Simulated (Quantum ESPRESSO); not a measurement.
# LiF (Griceite): zone-centre phonons, part 2 of 4

Aim: the zone-centre modes of LiF (Griceite).

Quantum ESPRESSO 7.5; DFT LDA, scalar-relativistic, plane waves, GBRV ultrasoft pseudopotentials.

So far. Step 2 (A first look): A gap of 8.8 eV opens on this mesh, so the crystal is taken as an insulator; the start stands at -6.2 GPa. Step 4 (Ground state): The cell stands at -0.005 GPa, close enough for phonons.

**5. Zone-centre response**

At q = 0 one unit cell holds all displacements; symmetry groups them into irreducible representations that are solved one by one. The response to a field gives ε∞ and the Born charges, which polar modes need.

Contents of ph.in:

```
phonons
&inputph
   prefix = 'x'
   outdir = './tmp'
   fildyn = 'g.dyn'
   tr2_ph = 1.0d-18
   epsil = .true.
/
0.000000000000 0.000000000000 0.000000000000
```

Run with:

```sh
> OMP_NUM_THREADS=1 mpirun -n 4 ph.x -nk 4 -in ph.in > ph.out
```

The program printed:

```text
[banners, grids, parts of the stress and lines that vanish by symmetry left out]
[banner, memory and clock lines left out]
Program PHONON v.7.5

     ./tmp/x.save/

     IMPORTANT: XC functional enforced from input :
     Exchange-correlation= PZ
                           (   1   1   0   0   0   0   0)
     Any further DFT definition will be discarded
     Please, verify this is what you really want

     G-vector sticks info

     Reading collected, re-writing distributed wavefunctions in ./tmp/

     Number and degeneracy of irreps per q-point
       N         xq(1)         xq(2)         xq(3)   N irreps
       1   0.000000000   0.000000000   0.000000000       2
        3   3

     Calculation of q =    0.0000000   0.0000000   0.0000000

     phonons

     bravais-lattice index     =            0
     lattice parameter (alat)  =       5.2272  a.u.
     unit-cell volume          =     100.9911 (a.u.)^3
     number of atoms/cell      =            2
     number of atomic types    =            2
     kinetic-energy cut-off    =      55.0000  Ry
     charge density cut-off    =     440.0000  Ry
     convergence threshold     =      1.0E-18
     beta                      =       0.7000
     number of iterations used =            4
     Exchange-correlation= PZ
                           (   1   1   0   0   0   0   0)

     celldm(1)=    5.22716  celldm(2)=    0.00000  celldm(3)=    0.00000
     celldm(4)=    0.00000  celldm(5)=    0.00000  celldm(6)=    0.00000

     crystal axes: (cart. coord. in units of alat)
               a(1) = ( -0.7071  0.0000  0.7071 )
               a(2) = (  0.0000  0.7071  0.7071 )
               a(3) = ( -0.7071  0.7071  0.0000 )

     reciprocal axes: (cart. coord. in units 2 pi/alat)
               b(1) = ( -0.7071 -0.7071  0.7071 )
               b(2) = (  0.7071  0.7071  0.7071 )
               b(3) = ( -0.7071  0.7071 -0.7071 )

     Atoms inside the unit cell:

     Cartesian axes

     site n.  atom      mass           positions (alat units)
        1  Li      6.9400   tau(    1) = (    0.00000    0.00000    0.00000  )
        2  F      18.9984   tau(    2) = (   -0.70711    0.70711    0.70711  )

     Computing dynamical matrix for
                    q = (   0.0000000   0.0000000   0.0000000 )

     49 Sym.Ops. (with q -> -q+G )

     G cutoff =  304.5264  (  15665 G-vectors)     FFT grid: ( 36, 36, 36)
     G cutoff =  152.2632  (   5601 G-vectors)  smooth grid: ( 25, 25, 25)
     number of k points=    72
                       cart. coord. in units 2pi/alat
        k(    1) = (   0.0000000   0.0000000   0.0000000), wk =   0.0011574
        k(    2) = (  -0.0589256   0.0589256  -0.0589256), wk =   0.0092593
        k(    3) = (  -0.1178511   0.1178511  -0.1178511), wk =   0.0092593
        [... further k-points left out ...]

     PseudoPot. # 1 for Li read from file:
     ./pseudo/Li.upf
     Pseudo is Ultrasoft, Zval =  3.0
     Using radial grid of  751 points,  5 beta functions with:
                l(1) =   0
                l(2) =   0
                l(3) =   0
                l(4) =   1
                l(5) =   1
     Q(r) pseudized with 10 coefficients,  rinner =    1.150   1.150   1.150

     PseudoPot. # 2 for F  read from file:
     ./pseudo/F.upf
     Pseudo is Ultrasoft, Zval =  7.0
     Using radial grid of  799 points,  4 beta functions with:
                l(1) =   0
                l(2) =   0
                l(3) =   1
                l(4) =   1
     Q(r) pseudized with  8 coefficients,  rinner =    0.950   0.950   0.950

     Mode symmetry, O_h (m-3m)  point group:

     Electric field:
     Dielectric constant
     Born effective charges as d Force / d E

     Atomic displacements:
     There are    2 irreducible representations

     Representation     1      3 modes -  To be done

     Representation     2      3 modes -  To be done

     Alpha used in Ewald sum =   2.8000

     Electric Fields Calculation

      iter #   1   av.it.:   5.6
      thresh= 1.000E-02 alpha_mix =  0.700 |ddv_scf|^2 =  6.609E-09

      iter #   2   av.it.:  10.2
      thresh= 8.129E-06 alpha_mix =  0.700 |ddv_scf|^2 =  1.574E-10

      iter #   3   av.it.:  10.2
      thresh= 1.255E-06 alpha_mix =  0.700 |ddv_scf|^2 =  3.640E-12

      iter #   4   av.it.:   9.9
      thresh= 1.908E-07 alpha_mix =  0.700 |ddv_scf|^2 =  2.654E-14

      iter #   5   av.it.:  10.5
      thresh= 1.629E-08 alpha_mix =  0.700 |ddv_scf|^2 =  4.979E-17

      iter #   6   av.it.:  10.4
      thresh= 7.056E-10 alpha_mix =  0.700 |ddv_scf|^2 =  2.386E-19

     End of electric fields calculation

          Dielectric constant in cartesian axis

          (       2.111236024       0.000000000       0.000000000 )
          (       0.000000000       2.111236024      -0.000000000 )
          (       0.000000000      -0.000000000       2.111236024 )

          Effective charges (d Force / dE) in cartesian axis without acoustic sum rule applied (asr)

           atom    1  Li    Mean Z*:        1.03835
      Ex  (        1.03835       -0.00000       -0.00000 )
      Ey  (       -0.00000        1.03835        0.00000 )
      Ez  (       -0.00000        0.00000        1.03835 )
           atom    2  F     Mean Z*:       -1.03787
      Ex  (       -1.03787       -0.00000       -0.00000 )
      Ey  (       -0.00000       -1.03787       -0.00000 )
      Ez  (        0.00000        0.00000       -1.03787 )

          Effective charges Sum: Mean:        0.00048
              0.00048       -0.00000       -0.00000
             -0.00000        0.00048        0.00000
             -0.00000        0.00000        0.00048

          Effective charges (d Force / dE) in cartesian axis with asr applied:
           atom    1  Li    Mean Z*:        1.03811
      E*x (        1.03811       -0.00000       -0.00000 )
      E*y (       -0.00000        1.03811        0.00000 )
      E*z (       -0.00000       -0.00000        1.03811 )
           atom    2  F     Mean Z*:       -1.03811
      E*x (       -1.03811        0.00000        0.00000 )
      E*y (        0.00000       -1.03811       -0.00000 )
      E*z (        0.00000        0.00000       -1.03811 )

     Representation #   1 modes #   1   2   3

     Self-consistent Calculation

      iter #   1   av.it.:   6.9
      thresh= 1.000E-02 alpha_mix =  0.700 |ddv_scf|^2 =  1.893E-06

      iter #   2   av.it.:  10.7
      thresh= 1.376E-04 alpha_mix =  0.700 |ddv_scf|^2 =  4.278E-09

      iter #   3   av.it.:  10.7
      thresh= 6.540E-06 alpha_mix =  0.700 |ddv_scf|^2 =  9.634E-12

      iter #   4   av.it.:  10.4
      thresh= 3.104E-07 alpha_mix =  0.700 |ddv_scf|^2 =  2.711E-14

      iter #   5   av.it.:  10.8
      thresh= 1.647E-08 alpha_mix =  0.700 |ddv_scf|^2 =  3.630E-16

      iter #   6   av.it.:  11.1
      thresh= 1.905E-09 alpha_mix =  0.700 |ddv_scf|^2 =  8.435E-19

     End of self-consistent calculation

     Convergence has been achieved

     Representation #   2 modes #   4   5   6

     Self-consistent Calculation

      iter #   1   av.it.:   5.3
      thresh= 1.000E-02 alpha_mix =  0.700 |ddv_scf|^2 =  1.871E-07

      iter #   2   av.it.:  10.0
      thresh= 4.326E-05 alpha_mix =  0.700 |ddv_scf|^2 =  8.129E-09

      iter #   3   av.it.:  10.3
      thresh= 9.016E-06 alpha_mix =  0.700 |ddv_scf|^2 =  1.023E-11

      iter #   4   av.it.:  10.7
      thresh= 3.199E-07 alpha_mix =  0.700 |ddv_scf|^2 =  1.497E-13

      iter #   5   av.it.:  10.6
      thresh= 3.869E-08 alpha_mix =  0.700 |ddv_scf|^2 =  6.993E-16

      iter #   6   av.it.:  10.9
      thresh= 2.644E-09 alpha_mix =  0.700 |ddv_scf|^2 =  1.784E-18

      iter #   7   av.it.:  10.8
      thresh= 1.336E-10 alpha_mix =  0.700 |ddv_scf|^2 =  5.090E-20

     End of self-consistent calculation

     Convergence has been achieved

     Number of q in the star =    1
     List of q in the star:
          1   0.000000000   0.000000000   0.000000000

          Dielectric constant in cartesian axis

          (       2.111236024       0.000000000       0.000000000 )
          (       0.000000000       2.111236024      -0.000000000 )
          (       0.000000000      -0.000000000       2.111236024 )

          Effective charges (d Force / dE) in cartesian axis without acoustic sum rule applied (asr)

           atom    1  Li    Mean Z*:        1.03835
      Ex  (        1.03835       -0.00000       -0.00000 )
      Ey  (       -0.00000        1.03835        0.00000 )
      Ez  (       -0.00000        0.00000        1.03835 )
           atom    2  F     Mean Z*:       -1.03787
      Ex  (       -1.03787       -0.00000       -0.00000 )
      Ey  (       -0.00000       -1.03787       -0.00000 )
      Ez  (        0.00000        0.00000       -1.03787 )

          Effective charges Sum: Mean:        0.00048
              0.00048       -0.00000       -0.00000
             -0.00000        0.00048        0.00000
             -0.00000        0.00000        0.00048

          Effective charges (d Force / dE) in cartesian axis with asr applied:
           atom    1  Li    Mean Z*:        1.03811
      E*x (        1.03811       -0.00000       -0.00000 )
      E*y (       -0.00000        1.03811        0.00000 )
      E*z (       -0.00000       -0.00000        1.03811 )
           atom    2  F     Mean Z*:       -1.03811
      E*x (       -1.03811        0.00000        0.00000 )
      E*y (        0.00000       -1.03811       -0.00000 )
      E*z (        0.00000        0.00000       -1.03811 )

     Diagonalizing the dynamical matrix

     q = (    0.000000000   0.000000000   0.000000000 )

 **************************************************************************
     freq (    1) =      -0.621473 [THz] =     -20.730116 [cm-1]
     freq (    2) =      -0.621473 [THz] =     -20.730116 [cm-1]
     freq (    3) =      -0.621473 [THz] =     -20.730116 [cm-1]
     freq (    4) =      10.261954 [THz] =     342.301938 [cm-1]
     freq (    5) =      10.261954 [THz] =     342.301938 [cm-1]
     freq (    6) =      10.261954 [THz] =     342.301938 [cm-1]
 **************************************************************************

     Mode symmetry, O_h (m-3m)  point group:

     freq (   1-   3) =        -20.7  [cm-1]   --> T_1u G_15  G_4- I
     freq (   4-   6) =        342.3  [cm-1]   --> T_1u G_15  G_4- I
```

Wall time 23 s (4 MPI ranks of Arm Neoverse V2, shared host); 91 s of CPU time.

Read from the output:

```
miss of the charge sum rule                                       : 4.80e-4 e
largest acoustic frequency at the zone centre before the sum rule : -20.73 cm⁻¹
highest optical zone-centre mode (no LO-TO term)                  : 342.3 cm⁻¹
lowest optical zone-centre mode                                   : 342.3 cm⁻¹
mean high-frequency dielectric constant                           : 2.111
largest Born charge in size (third of the trace)                  : 1.038 e
```

Born charge (rows field, columns displacement), before the sum rule (e), principal values of the symmetric part by kind of site:

```tsv
atom	atoms with these values	low	middle	high	mean
Li1	1	1.04	1.04	1.04	1.04
F2	1	-1.04	-1.04	-1.04	-1.04
```

In full for Li1:

```
1.04 0.00 0.00
0.00 1.04 0.00
0.00 0.00 1.04
```

High-frequency dielectric tensor:

```
2.11 0.00 0.00
0.00 2.11 0.00
0.00 0.00 2.11
```

The acoustic modes at Γ come out as far as 20.7 cm⁻¹ from zero, where they should vanish, a sizeable error of basis and grid; the Born charges miss their sum rule by 4.8e-4 e, which is good.

**6. Modes with the sum rule**

A rigid shift of the crystal must cost nothing, but grids and finite bases break this; the acoustic sum rule is imposed before the matrix is diagonalised again. With Born charges the intensities follow, and the static dielectric tensor.

Contents of dynmat.in:

```
&input
   fildyn = 'g.dyn'
   asr = 'simple'
   fileig = 'dynmat.eig'
   lperm = .true.
/
```

Run with:

```sh
> dynmat.x -in dynmat.in > dynmat.out
```

The program printed:

```text
[banner, memory and clock lines left out]
Program DYNMAT v.7.5

     Reading Dynamical Matrix from file g.dyn
     ...Force constants read
     ...epsilon and Z* read
     A direction for q was not specified:TO-LO splitting will be absent

     Polarizability (A^3 units)
     multiply by 0.729708 for Clausius-Mossotti correction
         1.323375    0.000000    0.000000
         0.000000    1.323375   -0.000000
         0.000000   -0.000000    1.323375

     IR activities are in (D/A)^2/amu units

# mode   [cm-1]    [THz]      IR
    1     -0.00   -0.0000    0.0000
    2     -0.00   -0.0000    0.0000
    3     -0.00   -0.0000    0.0000
    4    343.52   10.2985    4.8912
    5    343.52   10.2985    4.8912
    6    343.52   10.2985    4.8912

Electronic dielectric permittivity tensor (relative, adimensional)
         2.111236    0.000000    0.000000
         0.000000    2.111236   -0.000000
         0.000000   -0.000000    2.111236

 ... with zone-center polar mode contributions
         8.018430    0.000000    0.000000
         0.000000    8.018430    0.000000
         0.000000    0.000000    8.018430
```

Elapsed: 0.47 s, on 1 thread.

This step gave:

| Property | Result |
| --- | --- |
| highest optical zone-centre mode (no LO-TO term) | 343.5 cm⁻¹ |
| lowest optical zone-centre mode | 343.5 cm⁻¹ |
| mean static dielectric constant | 8.018 |

Unit eigenvectors of the mass-weighted matrix after the sum rule; no LO-TO term. Modes at Γ, with each element's share of the kinetic energy:

```tsv
mode	frequency (cm⁻¹)	symmetry	Li %	F %
1	0.0	acoustic	27	73
2	0.0	acoustic	27	73
3	0.0	acoustic	27	73
4	343.5	T1u	73	27
5	343.5	T1u	73	27
6	343.5	T1u	73	27
```

Displacements in mode 4 (343.5 cm⁻¹), the largest set to 1:
```
Li1  0.00  0.00  1.00
F2   0.00  0.00 -0.37
```

Degenerate modes summed, no LO-TO term. Infrared lines, with heights relative to the strongest:

```tsv
position (cm⁻¹)	lines merged	label	IR intensity, relative
344	3	T1u	100
```

Static dielectric tensor (ions relaxed, fixed cell):

```
8.02 0.00 0.00
0.00 8.02 0.00
0.00 0.00 8.02
```

The rule also moves an optical mode by 1.2 cm⁻¹.

**7. Modes along a direction of q (1 0 0)**

A longitudinal polar mode sets up a macroscopic field that stiffens it; the term hangs on the direction from which q goes to zero.

Contents of dynmat.in:

```
&input
   fildyn = 'g.dyn'
   asr = 'simple'
   fileig = 'dynmat.eig'
   q(1) = 1.0
   q(2) = 0.0
   q(3) = 0.0
/
```

Run with:

```sh
> dynmat.x -in dynmat.in > dynmat.out
```

The program printed:

```text
[banner, memory and clock lines left out]
Program DYNMAT v.7.5

     Reading Dynamical Matrix from file g.dyn
     ...Force constants read
     ...epsilon and Z* read

     Polarizability (A^3 units)
     multiply by 0.729708 for Clausius-Mossotti correction
         1.323375    0.000000    0.000000
         0.000000    1.323375   -0.000000
         0.000000   -0.000000    1.323375

     IR activities are in (D/A)^2/amu units

# mode   [cm-1]    [THz]      IR
    1     -0.00   -0.0000    0.0000
    2     -0.00   -0.0000    0.0000
    3      0.00    0.0000    0.0000
    4    343.52   10.2985    4.8912
    5    343.52   10.2985    4.8912
    6    669.47   20.0701    4.8912
```

Wall time 0.46 s (1 thread).

This step gave:

| Item | Value |
| --- | --- |
| highest mode moved by the LO-TO term | 669.5 cm⁻¹ |

Zone-centre frequencies as printed; negative means imaginary. Modes:

```tsv
mode	frequency (cm⁻¹)
1	0
2	0
3	0
4	343.5
5	343.5
6	669.5
```

The field moves one mode, from 344 to 670 cm⁻¹; the others stay.

**8. Ground state, volume × 0.94**

Bonds stiffen under compression, so frequencies follow the volume; the atoms are not relaxed anew.

Contents of scf.in:

```
&control
   calculation = 'scf'
   prefix = 'x'
   outdir = './tmp'
   pseudo_dir = './pseudo'
   tprnfor = .true.
   tstress = .true.
/
&system
   ibrav = 0
   nat = 2
   ntyp = 2
   ecutwfc = 55.0
   ecutrho = 440.0
   occupations = 'fixed'
   nbnd = 7
/
&electrons
   conv_thr = 1.0d-12
   mixing_beta = 0.7
   electron_maxstep = 100
/
ATOMIC_SPECIES
 Li      6.9400  Li.upf
 F      18.9984  F.upf
CELL_PARAMETERS angstrom
    -1.915996750    0.000000000    1.915996750
     0.000000000    1.915996750    1.915996750
    -1.915996750    1.915996750    0.000000000
ATOMIC_POSITIONS crystal
 Li     0.000000000   0.000000000   0.000000000
 F      0.500000000   0.500000000   0.500000000
K_POINTS automatic
 12 12 12 0 0 0
```

Run with:

```sh
> OMP_NUM_THREADS=1 mpirun -n 4 pw.x -nk 4 -in scf.in > scf.out
```

The program printed:

```text
[banners, grids, parts of the stress and lines that vanish by symmetry left out]
[banner, memory and clock lines left out]
Program PWSCF v.7.5

[...]
kinetic-energy cutoff     =      55.0000  Ry
     charge density cutoff     =     440.0000  Ry
     scf convergence threshold =      1.0E-12
[...]
Exchange-correlation=  SLA  PZ   NOGX NOGC
                           (   1   1   0   0   0   0   0)
[...]
48 Sym. Ops., with inversion, found
[...]
number of k points=    72
[...]
End of self-consistent calculation
[...]
highest occupied, lowest unoccupied level (ev):     1.7678   12.0530
!    total energy              =     -63.13897780 Ry
[...]
convergence has been achieved in   9 iterations
[...]
atom    1 type  1   force =    -0.00000000    0.00000000   -0.00000000
     atom    2 type  2   force =     0.00000000    0.00000000    0.00000000
     Total force =     0.000000     Total SCF correction =     0.000000
[...]
total   stress  (Ry/bohr**3)                   (kbar)     P=       61.29
[...]
XML data file, charge density, pseudopotentials, collected wavefunctions
```

It took 2 s on 4 MPI ranks; 7.7 s of CPU time.

Numbers from this step:

```
volume per atom   : 7.034 Å³
pressure          : 6.129 GPa
gap on the k-mesh : 10.29 eV
```

(Part 2 of 4 ends here.)

[Host names and launcher messages were left out of these logs when they were recorded.]

[Logs are printed without paths, hosts, clocks, repeated set-up lines and the standing remarks that a program may print on its own settings, such as how far it seeks lower states.]

[Hosts, paths, dates, database ids (printed as entryN), source tags and the programs' standing remarks are cut or masked in the printed files.]
